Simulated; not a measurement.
Stability checks on a candidate for MoWSe₄

The cell was found from a structure generator's guess, not taken from experiment.

The calculation used an electronic-structure code, DFT PBE, scalar-relativistic, plane waves, PAW. The final run on the 6-atom cell used 420 eV, a Γ-centred 8×4×6 mesh, 0.02 eV smearing and no spin polarisation.

```
Mo W Se
1.0
     3.32127    0.00000    0.00000
     0.00000    8.15503    0.00000
     0.00000    0.00000    5.75391
Mo W Se
1 1 4
Cartesian
  1.6606 0.0000 2.8821
  0.0000 0.0000 5.7482
  0.0000 1.6733 3.8356
  1.6606 1.6721 0.9596
  0.0000 6.4817 3.8356
  1.6606 6.4829 0.9596
```

The zero of energy is the elements' standard structures at the same level; no fitted shifts are applied.

Question: These tests were run: energy against the elements; phonons on a 2×1×1 q mesh. What do they show?

Answer:

| test | result |
| --- | --- |
| energy against the elements | −0.623 eV/atom |
| phonons on a 2×1×1 q mesh | no imaginary mode on the mesh, but the interpolation dips to 11i cm⁻¹ between its points |

It fails none of these tests outright. Whether a mixture of other phases lies lower isn't tested here. Undecided within the accuracy: phonons on a 2×1×1 q mesh.

Weakly bound directions are ill-defined at this level, which has no dispersion term. Spin–orbit coupling, which can matter for W, is left out. The reference form of Se is held partly by dispersion forces, which this level lacks. The run for the phonons used an 8×4×6 k mesh.

Wall times, where recorded: PBE single point (6 atoms), 2.5 s; PBE cell relaxation (6 atoms), 14 s; PBE phonon run, 5.8 min. They ran on 4 threads of Intel Xeon 6975P-C (Granite Rapids). Launch command: `dft run input.yaml --threads 4 --pin off --max-ram 8192MiB --backend cpu --events-out ev --progress --plain --runs-dir out`. Each time covers all that its run computed. The hosts were shared, and the program was a development build.
